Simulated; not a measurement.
**Two states of Gd$_{2}$FeSi$_{2}$**

```xyz
10
Lattice="0.0095 4.3210 0.0032 5.4396 -2.1484 -0.0167 -0.4738 2.1525 -9.0871" Properties=species:S:1:pos:R:3 pbc="T T T"
Fe    4.7379    0.0817   -3.3826
Fe   -0.0748    4.3302   -5.6792
Si    1.1727    2.5337   -5.2511
Si    3.4896    2.0768   -3.8184
Si    4.2102    2.0502   -7.9391
Si    0.8412    2.1842   -1.2844
Gd    3.3052    0.0695   -5.7656
Gd    1.7189    0.0081   -2.8659
Gd    1.0966    2.1591   -7.9652
Gd    3.9566    2.2228   -1.0500
```

Level: PBE; 420 eV; 5×4×2 (shifted by 0, 0.5, 0.5 steps) mesh; methfessel-paxton occupations (width 0.0432 eV); the program, fixed geometry.

State A: Fe1 down, Fe2 up, Gd7 up, Gd8 up, Gd9 up, Gd10 up (collinear spin). State B: Fe1 up, Fe2 down, Gd7 up, Gd8 down, Gd9 up, Gd10 down (collinear spin).

Q: Compare the two self-consistent states.

A: They are level within 1 meV an atom.

```json
{"state": "A", "free energy (meV/atom)": "0.0", "largest moment in a small sphere (μB)": "7.07", "net moment (μB/cell)": "29.00", "gap on mesh (eV)": "metal", "pressure (GPa)": "-3.4", "largest force (eV/Å)": "2.61"}
{"state": "B", "free energy (meV/atom)": "1.0", "largest moment in a small sphere (μB)": "7.02", "net moment (μB/cell)": "0.22", "gap on mesh (eV)": "metal", "pressure (GPa)": "-3.4", "largest force (eV/Å)": "2.66"}
```

Origin: a cell with some sites substituted, so it need not be a known compound. Caveats: the k mesh is coarse if the cell is a metal; atoms or cell far from equilibrium; f shells without a U or exact exchange are poorly placed.

Timing: of two timed runs behind this (inputs of 10 atoms), the shorter needed 93 s of wall time and the longer 1.8 min, on 2 threads (processor not recorded). The program was a development build.
